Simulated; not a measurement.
This input for YS in the zincblende structure was spoiled on purpose:

```yaml
crystal:
  lattice:
    - [0.0, 3.0559114374, 3.0559114374]
    - [3.0559114374, 0.0, 3.0559114374]
    - [3.0559114374, 3.0559114374, 0.0]
  atoms:
    - { symbol: "Y", position: [0.0, 0.0, 0.0] }
    - { symbol: S, position: [0.25, 0.25, 0.25] }
basis:
  ecutwfc: "50 eV"
  ecutrho_ratio: 4
kpoints:
  mp_grid: { grid: [10, 10, 10] }
hamiltonian:
  xc: r2scan
scf:
  occupations: { method: gaussian, width: 0.05 }
  max_iter: 75
output:
  forces: true
  stress: true
```

Launched as:
```sh
dft run input.yaml --threads 2 --pin off --max-ram 2662MiB --backend cpu --events-out ev --progress --plain --runs-dir out
```

Problem. What is wrong with it?

Solution. A cutoff far too low. Against the sound input: basis.ecutwfc: 500 → "50 eV" (the cap on iterations is only a precaution).

What the program printed:

```
Warning: basis.ecutwfc = 50 eV is below the records' recommended 500 eV, and the density's cutoff is lower with it unless basis.ecutrho_ratio is high enough to keep the records' density cutoff: compare with a run at a higher cutoff
Warning: basis.ecutrho_ratio = 4 (ecutrho = 200 eV) is below the records' recommended 2000 eV
```

```
SCF iter   1: F=—  HF=-4666.032237 eV  |F-HF|=—  |Δ(HF+E_count)|=         —  Δρ=3.18e-1  dr2=6.00e1  dr2_τ=9.26e0
SCF iter   2: F=—  HF=-4629.919678 eV  |F-HF|=—  |Δ(HF+E_count)|=    3.61e1  Δρ=3.54e-2  dr2=1.37e0  dr2_τ=2.38e-2
SCF iter   3: F=—  HF=-4629.661833 eV  |F-HF|=—  |Δ(HF+E_count)|=   2.58e-1  Δρ=1.50e-2  dr2=1.39e-1  dr2_τ=1.56e-3
SCF iter   4: F=—  HF=-4629.709045 eV  |F-HF|=—  |Δ(HF+E_count)|=   4.72e-2  Δρ=4.05e-3  dr2=1.76e-2  dr2_τ=4.22e-5
SCF iter   5: F=—  HF=-4629.711215 eV  |F-HF|=—  |Δ(HF+E_count)|=   2.17e-3  Δρ=7.34e-4  dr2=5.44e-4  dr2_τ=3.21e-6
SCF iter   6: F=—  HF=-4629.711218 eV  |F-HF|=—  |Δ(HF+E_count)|=   2.27e-6  Δρ=1.30e-4  dr2=1.29e-5  dr2_τ=1.82e-7
SCF iter   7: F=—  HF=-4629.711222 eV  |F-HF|=—  |Δ(HF+E_count)|=   4.81e-6  Δρ=1.40e-5  dr2=2.32e-7  dr2_τ=8.53e-10
SCF iter   8: F=-4629.711222 eV  HF=-4629.711222 eV  |F-HF|=1.37e-9  |Δ(HF+E_count)|=   7.95e-9  Δρ=2.59e-6  dr2=6.91e-9  dr2_τ=1.16e-11
```

```
SCF 1 converged in 8 iterations: F = -4629.711222 eV  dr2 = 6.91e-9
SCF converged after 8 iterations
Free energy (F): -4629.711222 eV
E sigma→0 (E₀):  -4629.710006 eV
Entropy (-TS):   -0.002432 eV (-1.216 meV/atom)
Fermi energy:    10.783803 eV
--- Forces (eV/Å), atoms counted from 1 ---
  atom   1  Y      0.00000000     0.00000000     0.00000000
  atom   2  S      0.00000000     0.00000000     0.00000000
--- Stress (GPa, compression-positive) ---
      -29.926142       0.000000       0.000000
        0.000000     -29.926142       0.000000
        0.000000       0.000000     -29.926142
  P = ⅓ Tr σ = -29.9261 GPa (-299.261 kbar)
```

The run converged all the same; its pressure of -30 GPa shows the fault against the sound run's. Its energy lies 69753 meV/atom from the sound one. It ran for 0.53 s on 2 threads of Arm Neoverse V2, with other jobs on the host, peak memory 0.25 GiB. The run before the change (r²SCAN, 500 eV, 10×10×10 mesh) gave:

```tsv
run	P (GPa)	gap on the mesh (eV)	cell moment (μB)	largest force component (eV/Å)
sound	0.0	metal	–	0.000
spoiled	-29.9	metal	–	0.000
```

The start was a prototype's sites filled with these elements. The Crystallography Open Database lists the compound in space group Fm-3m (rock salt), so this is a trial structure.

Of that run: The cell is a metal with an odd number of electrons, and spin polarisation wasn't tried.
